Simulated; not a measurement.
Computed with an electronic-structure code, DFT PBE, scalar-relativistic, plane waves, PAW. Settings: cutoff 420 eV, Γ-centred meshes spaced at most about 0.3 Å⁻¹, and about 0.25 Å⁻¹ or finer for metals (2π included), Gaussian smearing. Spin is collinear.

All energies are static (0 K, no zero-point motion).

Problem. Which of these relaxed structures of EuH4 is the lowest in energy?
1.
(parallel moments up to 6.1 μB)
Space group Im-3m (No. 229). a = 5.042 Å, b = 5.042 Å, c = 5.042 Å, α = 90.00°, β = 90.00°, γ = 90.00°
| atom | site | symmetry | x | y | z |
| --- | --- | --- | --- | --- | --- |
| Eu | 2a | m-3m | 0.0000 | 0.0000 | 0.0000 |
| H | 8c | .-3m | 0.2500 | 0.2500 | 0.2500 |

2.
(parallel moments up to 6.6 μB)
Space group I4/mmm (No. 139). a = 3.911 Å, b = 3.911 Å, c = 6.181 Å, α = 90.00°, β = 90.00°, γ = 90.00°
```json
{"atom": "Eu", "site": "2a", "symmetry": "4/mmm", "x": "0.0000", "y": "0.0000", "z": "0.0000"}
{"atom": "H", "site": "4e", "symmetry": "4mm", "x": "0.5000", "y": "0.5000", "z": "0.0637"}
{"atom": "H", "site": "4d", "symmetry": "-4m2", "x": "0.5000", "y": "0.0000", "z": "0.2500"}
```

3.
(parallel moments up to 6.1 μB)
Space group P6/mmm (No. 191). a = 3.664 Å, b = 3.664 Å, c = 3.867 Å, α = 90.00°, β = 90.00°, γ = 120.00°
| atom | site | symmetry | x | y | z |
| --- | --- | --- | --- | --- | --- |
| Eu | 1b | 6/mmm | 0.0000 | 0.0000 | 0.5000 |
| H | 3f | mmm | 0.5000 | 0.0000 | 0.0000 |
| H | 1a | 6/mmm | 0.0000 | 0.0000 | 0.0000 |

Solution. 2. The next of these, cell 1, lies 0.65 eV/atom higher. Counting H atoms around Eu (those within 1.25 times the shortest such distance or 1.15 times the sum of covalent radii): cell 2 has Eu 18; cell 1 has Eu 8; cell 3 has Eu 2. Cell 2 holds H–H pairs as short as in free H₂ molecules (shortest 0.79 Å) (bonds between like non-metal atoms; other contacts aren't counted). All come from invented guesses. Shaken at random and relaxed again, cell 2 came back.

With hydrogen, zero-point motion can shift such differences by 10 meV/atom or more. The 4f shell of Eu is treated without a Hubbard U, which places its levels poorly. The magnetic state reached may not be the lowest. Cells without such a test can be saddle points. Some types were kept out of the candidates beforehand, so the set may lack a known form.
